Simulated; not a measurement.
A relaxed cell of Si₅F is given with its symmetry left out. The cell was found from a structure generator's guess, not taken from experiment.

Level of theory: DFT PBE, scalar-relativistic, plane waves, PAW. Cutoff 420 eV, Γ-centred mesh, Gaussian smearing, no spin polarisation.

```cif
data_structure
_symmetry_space_group_name_H-M 'P 1'
_symmetry_Int_Tables_number 1
_cell_length_a 6.7173
_cell_length_b 6.7173
_cell_length_c 6.7173
_cell_angle_alpha 119.190
_cell_angle_beta 119.190
_cell_angle_gamma 91.408
_cell_volume 216.88
loop_
_atom_site_label
_atom_site_type_symbol
_atom_site_fract_x
_atom_site_fract_y
_atom_site_fract_z
_atom_site_occupancy
Si1 Si 0.87500 0.82573 0.45073 1
Si2 Si 0.37500 0.42427 0.54927 1
Si3 Si 0.57573 0.62500 0.45073 1
Si4 Si 0.17427 0.12500 0.54927 1
Si5 Si 0.87500 0.42427 0.04927 1
Si6 Si 0.37500 0.82573 0.95073 1
Si7 Si 0.17427 0.62500 0.04927 1
Si8 Si 0.57573 0.12500 0.95073 1
Si9 Si 0.50000 0.50000 0.00000 1
Si10 Si 0.25000 0.75000 0.50000 1
F1 F 0.75000 0.25000 0.50000 1
F2 F 0.00000 0.00000 0.00000 1
```

The zero of energy is the elements' standard structures at the same level (F₂ as a molecule); no fitted shifts are applied.

(1) What space group does it have?

(2) What is its formation energy per atom?

(3) Is it a metal?

Results:

(1) I4_1/amd (No. 141). Conventional cell: a = 6.799 Å, c = 9.382 Å. Si on a site of symmetry 2 has 4 Si at 2.39–2.48 Å, 1 Si at 2.73 Å and 2 F at 2.90 Å; around Si on a site of symmetry -4m2 lie 8 Si at 2.48 Å; F has 8 Si at 2.90 Å (long against covalent radii, as for large ions).

(2) +0.28 eV/atom. The separate elements lie lower, so it is unstable against them.

(3) Yes, bands cross the Fermi level on the 8×8×8 mesh.

The last run used an 8×8×8 mesh for its 12-atom cell and Gaussian smearing of 0.10 eV. A structure relaxed within its symmetry needn't be a true minimum.

Wall times with 12 atoms in the input, where recorded: PBE single point (3 runs), 2.3 to 9.3 s each; PBE cell relaxation (2 runs), 15 to 51 s each. They ran on one thread of AMD EPYC 9R45 (Zen 5). Launch command: `dft run input.yaml --threads 1 --pin off --max-ram 2560MiB --backend cpu --events-out ev --progress --plain --runs-dir out`. The times give a sense of scale, and aren't a controlled comparison. The hosts were shared with other jobs. The program was a development build.
